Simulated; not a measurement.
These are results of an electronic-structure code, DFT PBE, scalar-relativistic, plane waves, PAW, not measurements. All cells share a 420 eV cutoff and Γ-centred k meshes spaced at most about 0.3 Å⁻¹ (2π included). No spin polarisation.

Each guess is relaxed in cell and atoms at zero pressure, on a coarse mesh first where it starts far from rest and then on a converged one. The steps can't lower the symmetry of the start, but it can rise. Energies are static (0 K, no zero-point motion).

Two unrelaxed guesses for SiGe3O8:

A.

```
CELL_PARAMETERS angstrom
4.68255 0.00000 0.00000
-2.34128 4.05521 0.00000
0.00000 0.00000 7.66522
ATOMIC_POSITIONS crystal
Si 0.66667 0.33333 0.93800
Ge 0.33333 0.66667 0.06200
Ge 0.66667 0.33333 0.56200
Ge 0.33333 0.66667 0.43800
O 0.33333 0.66667 0.25000
O 0.66667 0.33333 0.75000
O 0.50000 0.00000 0.00000
O 0.50000 0.50000 0.50000
O 0.00000 0.50000 0.00000
O 0.50000 0.00000 0.50000
O 0.50000 0.50000 0.00000
O 0.00000 0.50000 0.50000
```

B.

```
CELL_PARAMETERS angstrom
4.81389 -3.17599 0.00000
4.81389 3.17599 0.00000
0.00000 0.00000 4.76008
ATOMIC_POSITIONS crystal
Si 0.00000 0.00000 0.00000
Ge 0.50000 0.50000 0.00000
Ge 0.00000 0.50000 0.50000
Ge 0.50000 0.00000 0.50000
O 0.84800 0.84800 0.29200
O 0.34800 0.34800 0.29200
O 0.65200 0.65200 0.70800
O 0.15200 0.15200 0.70800
O 0.84800 0.34800 0.20800
O 0.34800 0.84800 0.20800
O 0.15200 0.65200 0.79200
O 0.65200 0.15200 0.79200
```

Question: Where do they end, and which end is lower?

Answer: B ends lower, by 44 meV/atom. A: P3m1 at 12.1 Å³/atom → P3m1 at 20.3 Å³/atom; B: C2/m at 12.1 Å³/atom → C2/m at 9.3 Å³/atom. Counting O atoms around Ge and Si (those within 1.25 times the shortest such distance or 1.15 times the sum of covalent radii, 1.27 where that leaves under three), the end of A has Si 4, Ge 4 and the end of B has Si 6, Ge 6. End of A. Conventional cell: a = 5.557 Å, c = 9.102 Å. Si is surrounded by 4 O at 1.62–1.63 Å; Ge on its first site has 4 O at 1.74–1.75 Å; around O on a site of symmetry 3m lie 2 Ge at 1.73–1.74 Å; 5 more sites not described. End of B. Conventional cell: a = 8.829 Å, b = 5.706 Å, c = 4.430 Å, β = 90.2°. Around Si lie 6 O at 1.80–1.87 Å; around Ge on a site of symmetry 2/m lie 6 O at 1.91 Å; O on a site of symmetry m is surrounded by 1 Si at 1.87 Å and 2 Ge at 1.90 Å; 3 more sites not described.

Cells without such a test can be saddle points. Shaken at random and relaxed again, the end of B came back. Neither end is the lowest form computed: that has space group P-4 (No. 81) and lies 62 meV/atom below the better end. Some candidate types were left out of the draw beforehand, so a known form may be missing.
